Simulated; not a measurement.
# Electron–phonon scattering in Os-Cu-Os stack of (111) layers

The plan: relax Os-Cu-Os stack of (111) layers, check its phonons, and, if the lattice is stable, compute its Eliashberg function and ρ(T).

Calculated with an electronic-structure code; DFT PBE, scalar-relativistic, plane waves, PAW.

## (1) The structure

The cell holds 3 atoms: 2 Os and 1 Cu. Its edges and angles: a = 2.553 Å, b = 2.553 Å, c = 15.168 Å, α = 90.0°, β = 90.0°, γ = 120.0°. Vacuum lies along c.

## (2) Rough relaxation

The start is far from rest, so a relaxation with loose thresholds does the first part.

File input.yaml:

```yaml
crystal:
  lattice:
    - [2.55266, 0.0, 0.0]
    - [-1.27633, 2.21066, 0.0]
    - [0.0, 0.0, 15.16847]
  atoms:
    - { symbol: Os, position: [0.0, 0.0, 0.36259428] }
    - { symbol: Cu, position: [0.33333333, 0.66666667, 0.5] }
    - { symbol: Os, position: [0.66666667, 0.33333333, 0.63740572] }
  periodic: [true, true, false]
kpoints:
  mp_grid: { grid: [9, 9, 1] }
hamiltonian:
  xc: pbe
scf:
  occupations: { method: gaussian, width: 0.1 }
output:
  forces: true
  stress: true
  eigenvalues: true
relax:
  adjacent_minimum: "off"
  f_tol: 0.05
  max_steps: 80
  cell: { stress_2d_tol: 0.02 }
```

Command:

```
dft run input.yaml --threads 4 --pin off --max-ram 16384MiB --backend cpu --events-out ev --progress --plain --runs-dir out
```

Numbers of over 12 decimals in the logs are rounded to 6 here.

The program printed:

```text
Warning: crystal.periodic: the lattice vector that does not repeat stood 0.000° off the slab's normal, 15.168 Å along it as the deck builds it. The run solves the slab on a vector along the normal, 32.137 Å long, with every atom where it was (on the deck's vector they left 11.00 Å outside them, and the widest stretch free of ions among them is 2.08 Å). A fractional position that the run reports is one of the run's ce [...]
The last accepted step is kept in <dir> (removed where the run ends without a failure and the disk answers)
crystal.periodic: the lattice vector that does not repeat stood 0.000° off the slab's normal, 15.168 Å along it as the deck builds it. The run solves the slab on a vector along the normal, 32.137 Å long, with every atom where it was (on the deck's vector they left 11.00 Å outside them, and the widest stretch free of ions among them is 2.08 Å). A fractional position that the run reports is one of the run's cell, which [...]
Engine: dft, aarch64-unknown-linux-gnu
Pseudopotentials: kind: paw
Pseudopotential: Os, paw, valence charge 16, recommended cutoff 420 eV (normal), Os.paw
Pseudopotential: Cu, paw, valence charge 19, recommended cutoff 420 eV (normal), Cu.paw
Functional definition: PBE
  parameter kappa = 0.804
  parameter beta = 0.066725
  exchange = pbe_x(kappa = kappa, mu = beta*pi^2/3)
  correlation = pbe_c(beta = beta)
Crystal: 3 atoms, lattice volume = 181.351 Å³
Basis set: ecut = 420 eV, 3617 PW (Γ), exchange–correlation on 36×36×432 points (8 copies of the dense FFT grid, shifted against one another)
Bands: 31, of which v1, the nominal top of the filled ones, is band 26 counted from 1 (25 counted from 0)
Symmetry: 12 space group operations
Space group: P-3m1 (ITA 164), of the structure as read, at distance tolerance 5.7e-5 Å
k-points: 12 of 81
Non-local potential: Os, projectors of the file, l = 0: 3, l = 1: 2, l = 2: 2, l = 3: 1
Non-local potential: Cu, projectors of the file, l = 0: 3, l = 1: 2, l = 2: 3, l = 3: 1
PAW form: soft (Blöchl's): semilocal exchange-correlation on the pseudo side does not see the compensation charge
PAW one-centre angular grid: Os, 590 points (default); XC on 64 Gauss nodes
PAW one-centre angular grid: Cu, 590 points (default); XC on 64 Gauss nodes
Initial density: superposition of atomic densities (neutral atoms: chi_scale 0, normalization atom), corrected by the library's trained network
Initial wavefunctions: pseudopotential atomic-orbital guess
Functional: x = pbe(κ = 0.804, μ = 0.219515), c = pbe(β = 0.066725)
SCF iter   1: F=—  HF=-29391.046018 eV  |F-HF|=—  |Δ(HF+E_count)|=         —  Δρ=9.39e-3  dr2=1.55e-1  ethr=1.77e-3  ⟨swp⟩=15.1  Hψ=3049  notcnv=0
preconditioner: auto → LDOS  [metal: Δε(μ)=0.064 eV  Ē_g=6.732 eV  σ=0.100 eV  W_gap=0.33  n_scr=22 (ndim 8)  ℏωp=14.3 eV  f_vac=0.741  D(μ)=3.79/eV (n_scr^D=18)  β→1.0]
SCF iter   2: F=—  HF=-29391.048272 eV  |F-HF|=—  |Δ(HF+E_count)|=   2.25e-3  Δρ=4.61e-3  dr2=6.45e-2  ethr=3.03e-4  ⟨swp⟩=3.0  Hψ=980  notcnv=0  defer=4
SCF iter   3: F=—  HF=-29391.045505 eV  |F-HF|=—  |Δ(HF+E_count)|=   2.77e-3  Δρ=6.58e-3  dr2=5.33e-2  ethr=1.27e-4  ⟨swp⟩=3.6  Hψ=917  notcnv=0  defer=4
SCF iter   4: F=—  HF=-29391.038822 eV  |F-HF|=—  |Δ(HF+E_count)|=   6.68e-3  Δρ=3.01e-3  dr2=1.40e-2  ethr=1.05e-4  ⟨swp⟩=2.8  Hψ=579  notcnv=0  defer=4
SCF iter   5: F=—  HF=-29391.037470 eV  |F-HF|=—  |Δ(HF+E_count)|=   1.35e-3  Δρ=1.21e-3  dr2=2.16e-3  ethr=2.75e-5  ⟨swp⟩=2.5  Hψ=623  notcnv=0  defer=4
SCF iter   6: F=—  HF=-29391.037888 eV  |F-HF|=—  |Δ(HF+E_count)|=   4.18e-4  Δρ=1.83e-4  dr2=3.80e-5  ethr=4.23e-6  ⟨swp⟩=3.0  Hψ=766  notcnv=0  defer=4
SCF iter   7: F=—  HF=-29391.037977 eV  |F-HF|=—  |Δ(HF+E_count)|=   8.89e-5  Δρ=2.32e-4  dr2=8.63e-5  ethr=7.45e-8  ⟨swp⟩=4.5  Hψ=1051  notcnv=0  defer=4
SCF iter   8: F=—  HF=-29391.037976 eV  |F-HF|=—  |Δ(HF+E_count)|=   1.60e-6  Δρ=1.06e-4  dr2=1.48e-5  ethr=7.45e-8  ⟨swp⟩=2.4  Hψ=496  notcnv=0  defer=4
SCF iter   9: F=—  HF=-29391.037972 eV  |F-HF|=—  |Δ(HF+E_count)|=   3.31e-6  Δρ=1.92e-5  dr2=5.62e-7  ethr=2.90e-8  ⟨swp⟩=3.2  Hψ=770  notcnv=0  defer=4
SCF iter  10: F=-29391.037973 eV  HF=-29391.037973 eV  |F-HF|=2.18e-8  |Δ(HF+E_count)|=   3.21e-7  Δρ=7.92e-6  dr2=5.94e-8  ethr=1.96e-10  ⟨swp⟩=14.3  Hψ=2950  notcnv=0
SCF 1 converged in 10 iterations: F = -29391.037973 eV  dr2 = 5.94e-8
  greatest PAW one-centre occupation: 1.000 electrons in one spin orbital (limit 2), on the Cu atom at site 1 (counted from 0), in its partial waves of l = 0
relax step   1: F+E_penalty+E_count = -29391.03797273 eV  Δ(F+E_penalty+E_count) = +0.000e0 eV  max|allowed force component| = 1.175e0 eV/Å  Δτ_max = 0.0000 Å  P = +20.445 N/m  Ω = 181.351 Å³  fix = [c, alpha, beta]  reactions: c +0.000 N/m  (10 SCF iters, dr2 threshold 1.00e-7 eV, accepted)
Crystal: 3 atoms, lattice volume = 194.609 Å³
Basis set: ecut = 420 eV, 3857 PW (Γ), exchange–correlation on 36×36×432 points (8 copies of the dense FFT grid, shifted against one another)
Initial density: handed on by an earlier stage of this run
Initial wavefunctions: those handed on with the density
iter 1 solved again at ethr=9.59e-4 eV; its pass at ethr=3.10e-3 eV (dr2=4.89e-1 eV) is discarded
SCF iter   1: F=—  HF=-29391.339047 eV  |F-HF|=—  |Δ(HF+E_count)|=         —  Δρ=1.76e-2  dr2=4.90e-1  ethr=9.59e-4  ⟨swp⟩=1.6  Hψ=2755  notcnv=0
preconditioner: auto → LDOS  [metal: Δε(μ)=0.021 eV  Ē_g=6.108 eV  σ=0.100 eV  W_gap=0.12  n_scr=22 (ndim 8)  ℏωp=13.8 eV  f_vac=0.734  D(μ)=6.58/eV (n_scr^D=24)  β→1.0]
SCF iter   2: F=—  HF=-29391.347596 eV  |F-HF|=—  |Δ(HF+E_count)|=   8.55e-3  Δρ=1.06e-2  dr2=4.65e-1  ethr=9.59e-4  ⟨swp⟩=3.2  Hψ=852  notcnv=0
SCF iter   3: F=—  HF=-29391.280359 eV  |F-HF|=—  |Δ(HF+E_count)|=   6.72e-2  Δρ=6.59e-3  dr2=1.11e-1  ethr=9.12e-4  ⟨swp⟩=2.6  Hψ=754  notcnv=0  defer=3
SCF iter   4: F=—  HF=-29391.273115 eV  |F-HF|=—  |Δ(HF+E_count)|=   7.24e-3  Δρ=3.59e-3  dr2=4.17e-2  ethr=2.17e-4  ⟨swp⟩=2.6  Hψ=601  notcnv=0  defer=3
SCF iter   5: F=—  HF=-29391.272787 eV  |F-HF|=—  |Δ(HF+E_count)|=   3.28e-4  Δρ=1.11e-3  dr2=2.10e-3  ethr=8.18e-5  ⟨swp⟩=2.8  Hψ=534  notcnv=0  defer=3
SCF iter   6: F=—  HF=-29391.274151 eV  |F-HF|=—  |Δ(HF+E_count)|=   1.36e-3  Δρ=7.66e-4  dr2=1.01e-3  ethr=4.11e-6  ⟨swp⟩=3.2  Hψ=774  notcnv=0  defer=3
SCF iter   7: F=—  HF=-29391.274062 eV  |F-HF|=—  |Δ(HF+E_count)|=   8.84e-5  Δρ=9.05e-5  dr2=1.25e-5  ethr=1.99e-6  ⟨swp⟩=2.8  Hψ=569  notcnv=0  defer=3
SCF iter   8: F=—  HF=-29391.274071 eV  |F-HF|=—  |Δ(HF+E_count)|=   8.37e-6  Δρ=4.32e-5  dr2=5.02e-6  ethr=2.46e-8  ⟨swp⟩=4.0  Hψ=982  notcnv=0  defer=3
[...]
SCF iter   7: F=—  HF=-29391.304046 eV  |F-HF|=—  |Δ(HF+E_count)|=   5.74e-6  Δρ=5.18e-5  dr2=4.80e-6  ethr=2.03e-8  ⟨swp⟩=2.4  Hψ=595  notcnv=0
SCF iter   8: F=-29391.304047 eV  HF=-29391.304046 eV  |F-HF|=6.56e-7  |Δ(HF+E_count)|=   3.07e-7  Δρ=4.81e-6  dr2=5.15e-8  ethr=5.88e-10  ⟨swp⟩=11.5  Hψ=2668  notcnv=0
SCF 3 converged in 8 iterations: F = -29391.304047 eV  dr2 = 5.15e-8
relax step   3: F+E_penalty+E_count = -29391.30404705 eV  Δ(F+E_penalty+E_count) = -2.998e-2 eV  max|allowed force component| = 3.102e-2 eV/Å  Δτ_max = 0.0032 Å  P = -1.241 N/m  Ω = 190.843 Å³  energy of the carried Pulay correction = -1.392e-3 eV  fix = [c, alpha, beta]  reactions: c -0.000 N/m  (8 SCF iters, dr2 threshold 3.00e-7 eV, accepted)
[...]
relax step   4: F+E_penalty+E_count = -29391.30559191 eV  Δ(F+E_penalty+E_count) = -1.545e-3 eV  max|allowed force component| = 7.881e-4 eV/Å  Δτ_max = 0.0087 Å  P = -0.025 N/m  Ω = 189.915 Å³  energy of the carried Pulay correction = -1.259e-3 eV  fix = [c, alpha, beta]  reactions: c -0.000 N/m  (7 SCF iters, dr2 threshold 3.00e-7 eV, accepted)
[...]
relax step   5: F+E_penalty+E_count = -29391.30559457 eV  Δ(F+E_penalty+E_count) = -2.661e-6 eV  max|allowed force component| = 6.902e-5 eV/Å  Δτ_max = 0.0001 Å  P = +0.001 N/m  Ω = 189.900 Å³  energy of the carried Pulay correction = -1.257e-3 eV  fix = [c, alpha, beta]  reactions: c +0.000 N/m  (7 SCF iters, dr2 threshold 7.91e-10 eV, accepted)
[...]
relax step   6: F+E_penalty+E_count = -29391.30656333 eV  Δ(F+E_penalty+E_count) = -9.688e-4 eV  max|allowed force component| = 3.599e-5 eV/Å  Δτ_max = 0.0000 Å  P = -0.030 N/m  Ω = 189.900 Å³  fix = [c, alpha, beta]  reactions: c -0.000 N/m  stress off target by 2.99e-2 N/m on what of the cell is left free  SCF on the basis re-selected at this cell (its energy is not comparable with the rows above)  (12 SCF iters)
[...]
relax step   7: F+E_penalty+E_count = -29391.30656640 eV  Δ(F+E_penalty+E_count) = -3.077e-6 eV  max|allowed force component| = 3.064e-7 eV/Å  Δτ_max = 0.0001 Å  P = -0.000 N/m  Ω = 189.881 Å³  energy of the carried Pulay correction = +2.501e-6 eV  fix = [c, alpha, beta]  reactions: c -0.000 N/m  (5 SCF iters, dr2 threshold 1.11e-9 eV, accepted)
iter 1 solved again at ethr=2.13e-6 eV; its pass at ethr=3.10e-3 eV (dr2=1.09e-3 eV) is discarded
SCF iter   1: F=—  HF=-29391.306423 eV  |F-HF|=—  |Δ(HF+E_count)|=         —  Δρ=3.32e-6  dr2=2.20e-8  ethr=2.13e-6  ⟨swp⟩=5.4  Hψ=4297  notcnv=0
eigensolver tolerance schedule: the retry pair's looser diagonalisation over-reported the residual by 49364.07 of it (diagonalisation noise at an unbounded share of the residual, at the tolerance the schedule requests for it); recorded, not acted on — ethr = c·dr2/N_el stays at c = 1.0e-1
preconditioner: auto → LDOS  [metal: Δε(μ)=0.015 eV  Ē_g=6.177 eV  σ=0.100 eV  W_gap=0.09  n_scr=22 (ndim 8)  ℏωp=14.0 eV  f_vac=0.735  D(μ)=5.30/eV (n_scr^D=22)  β→1.0]
SCF iter   2: F=—  HF=-29391.306565 eV  |F-HF|=—  |Δ(HF+E_count)|=   1.42e-4  Δρ=4.72e-6  dr2=6.72e-8  ethr=4.32e-11  ⟨swp⟩=8.0  Hψ=1923  notcnv=0
SCF iter   3: F=—  HF=-29391.306565 eV  |F-HF|=—  |Δ(HF+E_count)|=   1.30e-8  Δρ=2.01e-6  dr2=6.18e-9  ethr=4.32e-11  ⟨swp⟩=3.2  Hψ=790  notcnv=0
SCF iter   4: F=—  HF=-29391.306565 eV  |F-HF|=—  |Δ(HF+E_count)|=   3.37e-9  Δρ=1.52e-6  dr2=4.40e-9  ethr=1.21e-11  ⟨swp⟩=3.5  Hψ=771  notcnv=0
SCF iter   5: F=—  HF=-29391.306565 eV  |F-HF|=—  |Δ(HF+E_count)|=  8.15e-10  Δρ=1.15e-6  dr2=2.42e-9  ethr=8.63e-12  ⟨swp⟩=1.8  Hψ=479  notcnv=0
SCF iter   6: F=—  HF=-29391.306565 eV  |F-HF|=—  |Δ(HF+E_count)|=   4.94e-9  Δρ=4.21e-7  dr2=6.11e-10  ethr=4.75e-12  ⟨swp⟩=3.4  Hψ=811  notcnv=0
SCF iter   7: F=—  HF=-29391.306565 eV  |F-HF|=—  |Δ(HF+E_count)|=   1.47e-9  Δρ=5.75e-7  dr2=4.96e-10  ethr=1.20e-12  ⟨swp⟩=3.4  Hψ=713  notcnv=0
SCF iter   8: F=—  HF=-29391.306565 eV  |F-HF|=—  |Δ(HF+E_count)|=  1.75e-10  Δρ=3.39e-7  dr2=2.13e-10  ethr=1.00e-12  ⟨swp⟩=3.1  Hψ=680  notcnv=0
SCF iter   9: F=—  HF=-29391.306565 eV  |F-HF|=—  |Δ(HF+E_count)|=   4.13e-9  Δρ=1.16e-7  dr2=3.63e-11  ethr=1.00e-12  ⟨swp⟩=1.6  Hψ=432  notcnv=0
SCF iter  10: F=—  HF=-29391.306565 eV  |F-HF|=—  |Δ(HF+E_count)|=  5.17e-10  Δρ=4.80e-8  dr2=2.76e-12  ethr=1.00e-12  ⟨swp⟩=12.9  Hψ=3122  notcnv=0
SCF iter  11: F=-29391.306565 eV  HF=-29391.306565 eV  |F-HF|=1.24e-10  |Δ(HF+E_count)|=  6.55e-11  Δρ=9.53e-9  dr2=1.66e-13  ethr=1.00e-12  ⟨swp⟩=8.4  Hψ=2053  notcnv=0
SCF 8 converged in 11 iterations: F = -29391.306565 eV  dr2 = 1.66e-13
relax step   8: F+E_penalty+E_count = -29391.30656484 eV  Δ(F+E_penalty+E_count) = +1.569e-6 eV  max|allowed force component| = 1.147e-5 eV/Å  Δτ_max = 0.0000 Å  P = -0.000 N/m  Ω = 189.881 Å³  fix = [c, alpha, beta]  reactions: c -0.000 N/m  stress off target by 4.48e-4 N/m on what of the cell is left free  SCF on the basis re-selected at this cell (its energy is not comparable with the rows above)  (11 SCF iters)
basis re-selected at this cell: Δ(F+E_penalty+E_count) = +1.569e-6 eV, ΔP = +0.000 N/m vs the last step (what re-selecting the basis moved, of the pressure what is left beyond the Pulay correction that the steps carried, after the strain that the cell walked since its last selection, with what the two solves' SCF thresholds leave and, on support functions, any second-order correction that the steps lacked; it is no m [...]
SCF converged after 11 iterations
Free energy (F): -29391.306565 eV
Harris-Foulkes:  -29391.306565 eV  (|F-HF|=1.24e-10)
Internal energy: -29391.280050 eV  (E = F + TS)
E sigma→0 (E₀):  -29391.293307 eV
Entropy (-TS):   -0.026515 eV (-8.838 meV/atom)
Fermi energy:    -5.594220 eV
--- Per-component energies (eV) ---
  E_band       = -1910.311277
  E_kinetic    = 1419.474643
  E_local      = -244348.837781  (includes V_loc(G=0)·N_el)
  E_nonlocal   = 384.808633
  E_hartree    = 121090.002314
  E_xc         = -620.220736
  E_vxc        = -679.881385  (∫ρ·V_xc dr)
  E_paw        = -19683.857007  (= ΣΔE_a)
  E_vpaw       = -865.880286  (= ΣTr[D̂ρ^β])
  E_aug_tail   = 0.000145  (compensation charges beyond the density's cutoff)
  E_ewald      = 112367.349738
  E_smearing   = -0.026515  (= −TS)
  E_closure    = 0.000000  (closes the sum)
  Σ components = -29391.306565   (vs F -29391.306565, Δ=0.00e0)
--- Forces (eV/Å), atoms counted from 1 ---
  atom   1  Os     0.00000000     0.00000000    -0.00001147
  atom   2  Cu     0.00000000     0.00000000     0.00000000
  atom   3  Os     0.00000000    -0.00000000     0.00001147
  max |Σ_I F_I| component: 1.69e-21 eV/Å
--- 2D stress c σ (N/m, compression-positive) ---
       -0.000448       0.000000       0.000000
        0.000000      -0.000448       0.000000
        0.000000       0.000000      -0.000000
  P = ½ c Tr σ = -0.0004 N/m
--- Band table (eV; the first three rows and the last of 12) ---
  k-point 0: bands = [... 22 lower, -7.6593, -7.3719, -7.3719, -6.7776, -5.5884, -4.2184, -4.2184, -4.0664, ... 1 higher]
  k-point 1: bands = [... 22 lower, -7.5720, -7.1571, -7.0533, -6.9692, -6.5746, -4.3607, -4.2046, -4.0931, ... 1 higher]
  k-point 2: bands = [... 22 lower, -7.9070, -7.4186, -6.9411, -5.7420, -5.6515, -4.7247, -4.5132, -3.6453, ... 1 higher]
  k-point 11: bands = [... 22 lower, -7.4459, -7.4459, -6.9734, -5.5757, -5.5757, -0.4402, -0.4402, 0.9959, ... 1 higher]
--- Relaxed structure (6 steps of the walk, 6 accepted, 2 SCFs on fresh bases) ---
  F+E_penalty+E_count = -29391.30656484 eV   max|allowed force component| = 1.147e-5 eV/Å   (the final SCF, on the basis selected at the relaxed cell)
  cell:  # Å, volume = 189.8805 Å³
    - [2.611997, 0.0, 0]
    - [-1.305998, 2.262056, 0]
    - [0, 0, 32.136938]
  atoms:
    - { symbol: Os, position: [-5.041579030830295e-18, 0, 0.168019] }
    - { symbol: Cu, position: [0.333333, 0.666667, 0.235997] }
    - { symbol: Os, position: [0.666667, 0.333333, 0.303976] }
```

The job ended after 11 s (4 threads of Arm Neoverse V2, shared host; peak memory 0.53 GiB; 38 s of CPU time).

Relaxation path:

| step | energy less that of the first step (eV) | largest force component (eV/Å) | volume (Å³) |
| --- | --- | --- | --- |
| 1 | 0.0000 | 1.1755 | 181.35 |
| 2 | -0.2361 | 0.0594 | 194.61 |
| 3 | -0.2661 | 0.0310 | 190.84 |
| 4 | -0.2676 | 0.0008 | 189.91 |
| 5 | -0.2676 | 0.0001 | 189.90 |
| 6* | -0.2686 | 0.0000 | 189.90 |
| 7 | -0.2686 | 0.0000 | 189.88 |
| 8* | -0.2686 | 0.0000 | 189.88 |

Relaxation steps marked * repeat the geometry before them on a plane-wave basis chosen anew for their cell, so energy and pressure can jump there.

The run keeps the 12 symmetry operations that it works with, so distortions that break them were not tested.

| cell as run | before | after | change |
| --- | --- | --- | --- |
| a (Å) | 2.553 | 2.612 | +2.3 % |
| b (Å) | 2.553 | 2.612 | +2.3 % |

The atoms that moved most (Å, along periodic axes as changes of fractional coordinates times the final cell, across vacuum about the mean position):

| atom | dx | dy | dz | length |
| --- | --- | --- | --- | --- |
| Os1 | 0.000 | 0.000 | -0.100 | 0.100 |
| Os3 | 0.000 | 0.000 | 0.100 | 0.100 |

The relaxed structure:

```xyz
3
Lattice="2.6120 0.0000 0.0000 -1.3060 2.2621 0.0000 0.0000 0.0000 32.1369" Properties=species:S:1:pos:R:3
Os    0.0000    0.0000    5.3996
Cu    0.0000    1.5080    7.5842
Os    1.3060    0.7540    9.7689
```

Numbers from this step:

```yaml
metallic_on_mesh: yes
gap_on_the_k_mesh: 0 eV
```

The relaxation ends with a largest force component of 1.1e-5 eV/Å.

(Part 1 of 4 ends here.)

[Logs are printed without paths, hosts, clocks, repeated set-up lines and the standing remarks that a program may print on its own settings, such as how far it seeks lower states.]

[Hosts, paths, dates, database ids (printed as entryN), source tags and the programs' standing remarks are cut or masked in the printed files.]
